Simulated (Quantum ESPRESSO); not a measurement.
# KCl (Sylvite): phonons by linear response, part 2 of 5

Wanted: phonon bands, density of states and zone-centre response of KCl (Sylvite).

Quantum ESPRESSO 7.5; DFT LDA, scalar-relativistic, plane waves, PseudoDojo norm-conserving pseudopotentials.

So far. Step 2 (A first look): A gap of 4.7 eV opens on this mesh, so the crystal is taken as an insulator; the start stands at -2.0 GPa. Step 4 (Ground state): The cell stands at -0.001 GPa, close enough for phonons.

## 5. Phonons on a q mesh

Linear response treats each wavevector in the unit cell, with no supercell; the 4×4×4 mesh fixes the range of the force constants to be had.

ph.in reads:

```
phonons
&inputph
   prefix = 'x'
   outdir = './tmp'
   fildyn = 'x.dyn'
   tr2_ph = 1.0d-18
   epsil = .true.
   ldisp = .true.
   nq1 = 4
   nq2 = 4
   nq3 = 4
/
```

The run is started by

```sh
> OMP_NUM_THREADS=1 mpirun -n 4 ph.x -nk 4 -in ph.in > ph.out
```

Numbers of over 12 decimals in the logs are rounded to 6 here.

Output:

```text
[banners, grids, parts of the stress and lines that vanish by symmetry left out]
[banner, memory and clock lines left out]
Program PHONON v.7.5

[...]
Exchange-correlation= PW
                           (   1   4   0   0   0   0   0)
[...]
(   8 q-points):
[...]
kinetic-energy cut-off    =      79.0000  Ry
     charge density cut-off    =     316.0000  Ry
     convergence threshold     =      1.0E-18
[...]
Exchange-correlation= PW
                           (   1   4   0   0   0   0   0)
[...]
q = (   0.0000000   0.0000000   0.0000000 )
     49 Sym.Ops. (with q -> -q+G )
     G cutoff = 1054.9373  (  35749 G-vectors)     FFT grid: ( 45, 45, 45)
     number of k points=    29
[...]
Mode symmetry, O_h (m-3m)  point group:
[...]
Dielectric constant
[...]
End of electric fields calculation
          Dielectric constant in cartesian axis
          (       2.511617162       0.000000000       0.000000000 )
          (       0.000000000       2.511617162       0.000000000 )
          (       0.000000000       0.000000000       2.511617162 )
          Effective charges (d Force / dE) in cartesian axis without acoustic sum rule applied (asr)
           atom    1  K     Mean Z*:        1.10949
      Ex  (        1.10949        0.00000       -0.00000 )
      Ey  (       -0.00000        1.10949       -0.00000 )
      Ez  (        0.00000        0.00000        1.10949 )
           atom    2  Cl    Mean Z*:       -1.11005
      Ex  (       -1.11005       -0.00000       -0.00000 )
      Ey  (       -0.00000       -1.11005        0.00000 )
      Ez  (        0.00000        0.00000       -1.11005 )
          Effective charges Sum: Mean:       -0.00057
[...]
Effective charges (d Force / dE) in cartesian axis with asr applied:
           atom    1  K     Mean Z*:        1.10977
[...]
atom    2  Cl    Mean Z*:       -1.10977
[...]
Representation #   1 modes #   1   2   3
[...]
End of self-consistent calculation
     Convergence has been achieved
     Representation #   2 modes #   4   5   6
[...]
End of self-consistent calculation
     Convergence has been achieved
[...]
Dielectric constant in cartesian axis
          (       2.511617162       0.000000000       0.000000000 )
          (       0.000000000       2.511617162       0.000000000 )
          (       0.000000000       0.000000000       2.511617162 )
          Effective charges (d Force / dE) in cartesian axis without acoustic sum rule applied (asr)
           atom    1  K     Mean Z*:        1.10949
      Ex  (        1.10949        0.00000       -0.00000 )
      Ey  (       -0.00000        1.10949       -0.00000 )
      Ez  (        0.00000        0.00000        1.10949 )
           atom    2  Cl    Mean Z*:       -1.11005
      Ex  (       -1.11005       -0.00000       -0.00000 )
      Ey  (       -0.00000       -1.11005        0.00000 )
      Ez  (        0.00000        0.00000       -1.11005 )
          Effective charges Sum: Mean:       -0.00057
[...]
Effective charges (d Force / dE) in cartesian axis with asr applied:
           atom    1  K     Mean Z*:        1.10977
[...]
atom    2  Cl    Mean Z*:       -1.10977
[...]
Effective charges (d P / du) in cartesian axis
[...]
q = (    0.000000000   0.000000000   0.000000000 )
[...]
freq (    1) =      -0.031576 [THz] =      -1.053254 [cm-1]
     freq (    2) =      -0.031576 [THz] =      -1.053254 [cm-1]
     freq (    3) =      -0.031576 [THz] =      -1.053254 [cm-1]
     freq (    4) =       4.842525 [THz] =     161.529233 [cm-1]
     freq (    5) =       4.842525 [THz] =     161.529233 [cm-1]
     freq (    6) =       4.842525 [THz] =     161.529233 [cm-1]
[...]
Mode symmetry, O_h (m-3m)  point group:
     freq (   1-   3) =         -1.1  [cm-1]   --> T_1u G_15  G_4- I
     freq (   4-   6) =        161.5  [cm-1]   --> T_1u G_15  G_4- I
[...]
Mode symmetry, C_3v (3m)   point group:
[...]
Representation #   1 mode #   1
[...]
End of self-consistent calculation
     Convergence has been achieved
     Representation #   2 mode #   2
[...]
End of self-consistent calculation
     Convergence has been achieved
     Representation #   3 modes #   3   4
[...]
Convergence has been achieved
     Representation #   4 modes #   5   6
[...]
Convergence has been achieved
[...]
q = (   -0.250000000   0.250000000  -0.250000000 )
[...]
freq (    1) =       2.035869 [THz] =      67.909266 [cm-1]
     freq (    2) =       2.035869 [THz] =      67.909266 [cm-1]
     freq (    3) =       2.672863 [THz] =      89.157112 [cm-1]
     freq (    4) =       4.554758 [THz] =     151.930379 [cm-1]
     freq (    5) =       4.554758 [THz] =     151.930379 [cm-1]
     freq (    6) =       6.221555 [THz] =     207.528748 [cm-1]
[...]
Mode symmetry, C_3v (3m)   point group:
     freq (   1-   2) =         67.9  [cm-1]   --> E    L_3
     freq (   3-   3) =         89.2  [cm-1]   --> A_1  L_1
     freq (   4-   5) =        151.9  [cm-1]   --> E    L_3
     freq (   6-   6) =        207.5  [cm-1]   --> A_1  L_1
[...]
Mode symmetry, D_3d (-3m)  point group:
[...]
Representation #   1 mode #   1
[...]
Convergence has been achieved
     Representation #   2 modes #   2   3
[...]
Convergence has been achieved
     Representation #   3 mode #   4
[...]
Convergence has been achieved
     Representation #   4 modes #   5   6
[...]
Convergence has been achieved
[...]
q = (    0.500000000  -0.500000000   0.500000000 )
[...]
freq (    1) =       3.486748 [THz] =     116.305391 [cm-1]
     freq (    2) =       3.486748 [THz] =     116.305391 [cm-1]
[...]
Mode symmetry, D_3d (-3m)  point group:
     freq (   1-   2) =        116.3  [cm-1]   --> E_u  L_3'
     freq (   3-   4) =        125.4  [cm-1]   --> E_g  L_3
     freq (   5-   5) =        158.1  [cm-1]   --> A_1g L_1
     freq (   6-   6) =        167.1  [cm-1]   --> A_2u L_2'
[...]
Mode symmetry, C_4v (4mm)  point group:
[...]
Convergence has been achieved
[...]
Convergence has been achieved
[...]
Convergence has been achieved
[...]
Convergence has been achieved
[...]
q = (    0.000000000   0.500000000   0.000000000 )
[...]
Mode symmetry, C_4v (4mm)  point group:
     freq (   1-   2) =         41.1  [cm-1]   --> E    G_5 D_5
     freq (   3-   3) =        124.8  [cm-1]   --> A_1  G_1 D_1
     freq (   4-   5) =        163.8  [cm-1]   --> E    G_5 D_5
     freq (   6-   6) =        174.4  [cm-1]   --> A_1  G_1 D_1
[...]
Mode symmetry, C_s (m)     point group:
[...]
q = (    0.750000000  -0.250000000   0.750000000 )
[...]
Mode symmetry, C_s (m)     point group:
     freq (   1-   1) =         79.9  [cm-1]   --> A''
     freq (   2-   2) =         99.5  [cm-1]   --> A'
     freq (   3-   3) =        114.5  [cm-1]   --> A'
     freq (   4-   4) =        153.7  [cm-1]   --> A''
     freq (   5-   5) =        160.0  [cm-1]   --> A'
     freq (   6-   6) =        168.3  [cm-1]   --> A'
[...]
Mode symmetry, C_2v (mm2)  point group:
[...]
q = (    0.500000000   0.000000000   0.500000000 )
[...]
Mode symmetry, C_2v (mm2)  point group:
     freq (   1-   1) =         68.0  [cm-1]   --> B_2  D_4  S_4
     freq (   2-   2) =        115.8  [cm-1]   --> B_1  D_3  S_3
     freq (   3-   3) =        125.6  [cm-1]   --> B_1  D_3  S_3
     freq (   4-   4) =        136.6  [cm-1]   --> A_1  D_1  S_1
     freq (   5-   5) =        166.4  [cm-1]   --> B_2  D_4  S_4
     freq (   6-   6) =        167.8  [cm-1]   --> A_1  D_1  S_1
[...]
Mode symmetry, D_4h(4/mmm) point group:
[...]
Convergence has been achieved
[...]
Convergence has been achieved
[...]
Convergence has been achieved
[...]
Convergence has been achieved
[...]
q = (    0.000000000  -1.000000000   0.000000000 )
[...]
freq (    5) =       4.973938 [THz] =     165.912722 [cm-1]
     freq (    6) =       5.132110 [THz] =     171.188746 [cm-1]
[...]
Mode symmetry, D_4h(4/mmm) point group:
     freq (   1-   2) =         56.6  [cm-1]   --> E_u  X_5' M_5'
     freq (   3-   3) =        105.1  [cm-1]   --> A_2u X_4' M_4'
     freq (   4-   5) =        165.9  [cm-1]   --> E_u  X_5' M_5'
     freq (   6-   6) =        171.2  [cm-1]   --> A_2u X_4' M_4'
[...]
Mode symmetry, D_2d (-42m) point group:
[...]
Representation #   1 mode #   1
[...]
Convergence has been achieved
     Representation #   2 mode #   2
[...]
Convergence has been achieved
     Representation #   3 modes #   3   4
[...]
End of self-consistent calculation
     Convergence has been achieved
     Representation #   4 modes #   5   6
[...]
End of self-consistent calculation
     Convergence has been achieved
[...]
q = (   -0.500000000  -1.000000000   0.000000000 )
[...]
freq (    1) =       2.563185 [THz] =      85.498633 [cm-1]
     freq (    2) =       2.563185 [THz] =      85.498633 [cm-1]
     freq (    3) =       3.872972 [THz] =     129.188425 [cm-1]
     freq (    4) =       4.032055 [THz] =     134.494879 [cm-1]
     freq (    5) =       5.056790 [THz] =     168.676356 [cm-1]
     freq (    6) =       5.056790 [THz] =     168.676356 [cm-1]
[...]
Mode symmetry, D_2d (-42m) point group:
     freq (   1-   2) =         85.5  [cm-1]   --> E    X_5  W_3
     freq (   3-   3) =        129.2  [cm-1]   --> B_2  X_3  W_2
     freq (   4-   4) =        134.5  [cm-1]   --> A_1  X_1  W_1
     freq (   5-   6) =        168.7  [cm-1]   --> E    X_5  W_3
```

The job ended after 52 min (4 MPI ranks of Arm Neoverse V1, shared host; 3.4 h of CPU time).

Read from the output:

- miss of the charge sum rule: 5.60e-4 e
- largest acoustic frequency at the zone centre before the sum rule: -1.05 cm⁻¹
- highest optical zone-centre mode (no LO-TO term): 161.5 cm⁻¹
- lowest optical zone-centre mode: 161.5 cm⁻¹
- mean high-frequency dielectric constant: 2.512
- largest Born charge in size (third of the trace): 1.11 e
- lowest mode on the q mesh (acoustic ones at the zone centre apart): 41.06 cm⁻¹

Frequencies (cm⁻¹) at each irreducible wavevector; negative means imaginary. Frequencies by wavevector:

```
  q (fractions)  star  mode 1  mode 2  mode 3  mode 4  mode 5  mode 6
          0 0 0     1   -1.05   -1.05   -1.05   161.5   161.5   161.5
       0 0 0.25     8   67.91   67.91   89.16   151.9   151.9   207.5
       0 0 -0.5     4   116.3   116.3   125.4   125.4   158.1   167.1
    0 0.25 0.25     6   41.06   41.06   124.8   163.8   163.8   174.4
    0 0.25 -0.5    24   79.87   99.48   114.5   153.7     160   168.3
   0 0.25 -0.25    12   67.95   115.8   125.5   136.6   166.4   167.8
    0 -0.5 -0.5     3    56.6    56.6   105.1   165.9   165.9   171.2
0.25 -0.5 -0.25     6    85.5    85.5   129.2   134.5   168.7   168.7
```

Born charge (rows field, columns displacement), before the sum rule (e), principal values of the symmetric part by kind of site:

```
atom  atoms with these values    low  middle   high   mean
  K1                        1   1.11    1.11   1.11   1.11
 Cl2                        1  -1.11   -1.11  -1.11  -1.11
```

In full for K1:

```
1.11 0.00 0.00
0.00 1.11 0.00
0.00 0.00 1.11
```

High-frequency dielectric tensor:

```
2.51 0.00 0.00
0.00 2.51 0.00
0.00 0.00 2.51
```

The acoustic modes at Γ come out as far as 1.1 cm⁻¹ from zero, where they should vanish, a small numerical error; the Born charges miss their sum rule by 5.6e-4 e, which is good.

## 6. Fourier transform to real space

The dynamical matrices of the mesh are Fourier-transformed to force constants in real space, after the long-range dipole part is taken out.

q2r.in reads:

```
&input
   fildyn = 'x.dyn'
   zasr = 'simple'
   flfrc = 'x.fc'
/
```

The run is started by

```sh
> q2r.x < q2r.in > q2r.out
```

Output:

```text
[banners, grids, parts of the stress and lines that vanish by symmetry left out]
[banner, memory and clock lines left out]
Program Q2R v.7.5

  reading grid info from file x.dyn0

  reading force constants from file x.dyn1
 macroscopic fields = T
   2.51162   0.00000   0.00000
   0.00000   2.51162   0.00000
[...]
na=            1
[...]
na=            2
[...]
-0.00000  -1.11005   0.00000
   0.00000   0.00000  -1.11005
  alpha Ewald:    3.338409
  nqs=            1
 q=   0.00000000  0.00000000  0.00000000
  reading force constants from file x.dyn2
  alpha Ewald:    3.338409
  nqs=            8
 q=  -0.25000000  0.25000000 -0.25000000
[...]
reading force constants from file x.dyn7
  alpha Ewald:    3.338409
  nqs=            3
[...]
reading force constants from file x.dyn8
  alpha Ewald:    3.338409
  nqs=            6
[...]
q=  -1.00000000 -0.50000000  0.00000000
 q=   0.00000000 -0.50000000 -1.00000000

      q-space grid ok, #points =   64

      fft-check success (sum of imaginary terms < 10^-12)
```

The job ended after 0.53 s (1 thread).

## 7. Interpolated phonon bands

From the force constants any wavevector is cheap; points of the mesh come back as solved, but for the sum rule and, in polar crystals, the LO-TO term at Γ; the rest is interpolation.

matdyn.in reads:

```
&input
   asr = 'simple'
   flfrc = 'x.fc'
   flfrq = 'x.freq'
   flvec = 'x.modes'
   q_in_band_form = .true.
   q_in_cryst_coord = .true.
/
8
  0.0000000   0.0000000   0.0000000  12  ! GAMMA
 -0.0000000   0.5000000   0.5000000  12  ! X
 -0.0000000   0.6250000   0.3750000   1  ! U
 -0.3750000   0.3750000  -0.0000000  12  ! K
  0.0000000   0.0000000   0.0000000  12  ! GAMMA
 -0.0000000   0.5000000  -0.0000000  12  ! L
 -0.2500000   0.5000000   0.2500000  12  ! W
 -0.0000000   0.5000000   0.5000000   1  ! X
```

The run is started by

```sh
> matdyn.x -in matdyn.in > matdyn.out
```

Output:

```text
[banner, memory and clock lines left out]
Program MATDYN v.7.5

 mass for atomic type   1 not given; uses mass from file x.fc
 mass for atomic type   2 not given; uses mass from file x.fc
```

Run time: 0.54 s. Hardware: 1 thread.

This step gave:

| Quantity | Value |
| --- | --- |
| lowest frequency on the path | 0 cm⁻¹ |

Matdyn.x, sum rule simple. The phonon branches at the labelled points (cm⁻¹):

```
    point  branch 1  branch 2  branch 3  branch 4  branch 5  branch 6
        Γ         0         0         0       162       162       222
  halfway        41        41       125       164       164       174
        X        57        57       105       166       166       171
  halfway        64        73       103       163       166       171
        U        82        95       105       154       164       170
jump to K        82        95       105       154       164       170
  halfway        51        94       111       139       165       191
        Γ         0         0         0       162       162       222
  halfway        68        68        89       152       152       208
        L       116       116       125       125       158       167
  halfway        98        99       134       136       162       164
        W        86        86       129       134       169       169
  halfway        67        87       100       159       167       170
        X        57        57       105       166       166       171
```

The phonon branches as a text plot (rows in cm⁻¹):

```
    217 |***                       ********
    208 |   *                     *        **
    199 |    *                   *           **
    190 |     *                 *              *
    180 |                      *                *
    171 |      *    ***********                  **     *********
    162 |*******************  *************      ********     ***
    153 |        *       *  **    **       ***              **
    143 |       **        ****  **            ***
    134 |                   ****                *   ********
    125 |      *  *       **  **               * ***      **
    116 |          *         **               *  ***
    106 |     *     ****    *  **            *  *   **      *  **
     97 |               ****    **             *     ***    ***
     88 |    *            ***               * *        *****
     79 |               **   *   **        * *             ** *
     69 |   *          **     *   *         *                * *
     60 |           ****       *   *      **                  ***
     51 |  *     ***            *  *      *
     42 |      **                *  *    *
     32 |    **                   * *   **
     23 | * *                      * ** *
     14 |  *                        ***
      5 |**                          ***
         Γ           X  U|K            Γ         L        W     X
```

All branches are real along the path.

## 8. Sums over the zone

Sums over the zone need many more wavevectors than were solved, so the interpolation is sampled on a dense mesh.

matdyn.in reads:

```
&input
   asr = 'simple'
   flfrc = 'x.fc'
   dos = .true.
   fldos = 'x.dos'
   nk1 = 13
   nk2 = 13
   nk3 = 13
   deltaE = 0.3
/
```

The run is started by

```sh
> matdyn.x -in matdyn.in > matdyn.out
```

Output:

```text
[banner, memory and clock lines left out]
Program MATDYN v.7.5

 mass for atomic type   1 not given; uses mass from file x.fc
 mass for atomic type   2 not given; uses mass from file x.fc
```

Wall time 4.7 s (1 thread).

This step gave:

```
share of modes beyond 3i cm⁻¹ on the dense interpolated mesh : 0
zero-point energy per atom                                   : 23.62 meV
heat capacity at 300 K                                       : 24.12 J/(mol atoms K)
vibrational entropy at 300 K                                 : 39.31 J/(mol atoms K)
```

The phonon density of states has structure finer than the step of the table below, so its rows give means over 5 cm⁻¹, whole bins alone (the curve runs from 0 to 222 cm⁻¹). Peaks (cm⁻¹: height): total 104.4: 0.0436, 128.4: 0.0732, 163.2: 0.114, 168.0: 0.186; Cl 128.4: 0.0454, 163.2: 0.0598, 168.0: 0.0897; K 112.8: 0.0285, 128.4: 0.0278, 163.2: 0.0546, 168.0: 0.0964.

Tetrahedra. The phonon density of states by wavenumber; means over each step; values in 1/cm⁻¹/cell:

```
wavenumber (cm⁻¹)    total       Cl        K
                5   2.5e-5   1.3e-5   1.5e-5
               10   9.9e-5   4.6e-5   5.4e-5
               15   3.4e-4   1.6e-4   1.8e-4
               20  0.00118   5.6e-4   6.2e-4
               25  0.00199   9.4e-4  0.00104
               30  0.00302  0.00143  0.00158
               35  0.00505  0.00241  0.00265
               40  0.00686  0.00326  0.00360
               45  0.00960  0.00457  0.00503
               50   0.0126  0.00599  0.00661
               55   0.0179  0.00853  0.00939
               60   0.0253   0.0120   0.0132
               65   0.0281   0.0134   0.0147
               70   0.0296   0.0140   0.0156
               75   0.0317   0.0149   0.0168
               80   0.0357   0.0167   0.0190
               85   0.0378   0.0175   0.0204
               90   0.0367   0.0166   0.0202
               95   0.0393   0.0172   0.0220
              100   0.0379   0.0156   0.0223
              105   0.0421   0.0164   0.0256
              110   0.0395   0.0138   0.0258
              115   0.0267   0.0111   0.0155
              120   0.0285   0.0153   0.0132
              125   0.0506   0.0296   0.0210
              130   0.0418   0.0241   0.0177
              135   0.0201   0.0107  0.00937
              140   0.0478   0.0291   0.0187
              145   0.0542   0.0325   0.0217
              150   0.0509   0.0296   0.0212
              155   0.0669   0.0374   0.0296
              160   0.0915   0.0487   0.0428
              165    0.115   0.0576   0.0577
              170   0.0823   0.0390   0.0433
              175   0.0197  0.00902   0.0107
              180   0.0136  0.00644  0.00721
              185   0.0108  0.00522  0.00560
              190  0.00916  0.00450  0.00466
              195  0.00769  0.00383  0.00386
              200  0.00661  0.00333  0.00328
              205  0.00540  0.00275  0.00265
              210  0.00438  0.00225  0.00212
              215  0.00303  0.00157  0.00145
```

Harmonic thermodynamic functions per atom, summed over the density of states scaled to three modes an atom; melting is ignored. Thermodynamic functions:

```
T (K)  F_vib (meV/atom)  S (J/mol-atom/K)  C_V (J/mol-atom/K)
    0             23.62                 0                   0
   50              22.9             4.783               9.858
  100             17.76              14.9                18.8
  200             -5.98              29.7               23.14
  300            -42.04             39.31               24.12
  400            -86.57              46.3               24.47
  500            -137.5             51.78               24.64
  600            -193.6             56.28               24.73
  700            -253.9              60.1               24.79
  800              -318             63.41               24.82
  900            -385.2             66.34               24.85
 1000            -455.4             68.96               24.87
```

At 300 K the heat capacity has reached 97 % of the Dulong-Petit value.

(Continued in part 3 of 5.)

[Host names and launcher messages were left out of these logs when they were recorded.]

[Logs are printed without paths, hosts, clocks, repeated set-up lines and the standing remarks that a program may print on its own settings, such as how far it seeks lower states.]

[Hosts, paths, dates, database ids (printed as entryN), source tags and the programs' standing remarks are cut or masked in the printed files.]
